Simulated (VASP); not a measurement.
CsI: single point with PBE

Crystal: CsI.

```xyz
2
Lattice="0.0000 3.9273 3.9273 3.9273 0.0000 3.9273 3.9273 3.9273 0.0000" Properties=species:S:1:pos:R:3 pbc="T T T"
Cs    0.0000    0.0000    0.0000
I     3.9273    3.9273    3.9273
```

The cell comes from a database or a generator and needn't be the stable form of this composition.

| Property | Result |
| --- | --- |
| Program | VASP 6.6.1 |
| Task | single point |
| Functional | PBE |
| Potentials or basis | VASP PAW PBE potentials, release 64 (Cs_sv, I) |
| Cutoff | 520 eV |
| k mesh | 7 × 7 × 7 |
| Occupations | fermi-dirac, width 0.02 eV |
| Spin | non-collinear spin, zero start, spin-orbit coupling |
| Starting moments | [[0.0, 0.0, 0.0], [0.0, 0.0, 0.0]] μB |

* Pressure: 0.0 GPa
* Net moment: 0.00 μB per cell
* Valence electrons inside the program's atomic spheres: Cs 6.57; I 4.33

Moments on the atoms (μB; x, y, z):
```
Cs  0.00 0.00 0.00
I   0.00 0.00 0.00
```

It took 110 s on 1 thread of Intel(R) Xeon(R) Platinum 8488C (Sapphire Rapids), with other jobs on the host, peak memory 0.58 GiB.
